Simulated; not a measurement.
In₂PN as one 4-atom ordering (P3m1) on the wurtzite lattice, relaxed with r2SCAN. Space group P3m1 (No. 156), trigonal; a = 3.842 Å, c = 6.376 Å in the conventional setting, 20.37 Å³ an atom. N is surrounded by 4 In at 2.17–2.29 Å; P is surrounded by 4 In at 2.46–2.55 Å; In is surrounded by 1 N at 2.17 Å and 3 P at 2.46 Å; In is surrounded by 3 N at 2.29 Å and 1 P at 2.55 Å.

```
N P In
1.0
     3.84183    0.00000    0.00000
    -1.92092    3.32712    0.00000
     0.00000    0.00000    6.37564
N P In
1 1 2
Cartesian
  1.9209 1.1090 0.0111
  0.0000 2.2181 3.1478
  1.9209 1.1090 4.2157
  0.0000 2.2181 0.5949
```

The questions ask for values computed with a plane-wave code on this geometry. Note: simulated data, non-magnetic, for a generated structure that need not be the stable one.

Given (12×12×4 mesh): PBE gives no gap: the lowest nominally empty band dips 0.20 eV below the top of the last filled one (its bottom at K–Γ (0.80 of the way from K), the top at Γ), so the cell is a metal or semimetal at this level.

Task: How does the gap change from PBE to PBE+SOC (12×12×4)?

Result: With PBE+SOC the bands overlap by 0.20 eV (counted from 1, band 36 peaks at Γ and band 37 bottoms out at K–Γ (0.80 of the way from K)): no gap.

Task: Estimate the gap with r2SCAN on 12×12×4.

Result: With r2SCAN the bands overlap by 0.17 eV (counted from 1, band 18 peaks at Γ and band 19 bottoms out at K–Γ (0.80 of the way from K)): no gap.

Task: What do these levels agree on?

Result: No level opens a gap, but no hybrid is among them, and semilocal functionals can close a real gap.

Only the levels marked +SOC include spin-orbit coupling.

Where an edge lies off the special points, it is a point of the mesh or the k point where a search put PBE's edge or least direct gap, reused for the other functionals, whose own edges may lie a little apart.

Timing: 5 timed runs behind this (inputs of 4 atoms) took 12 to 71 s of wall time each (median 54 s), on 2 threads (processor not recorded). For example: PBE band structure, 12 s; r2SCAN single point, 21 s; PBE relaxation, 60 s; r2SCAN relaxation, 71 s. This isn't a like-for-like benchmark. The program was a development build.
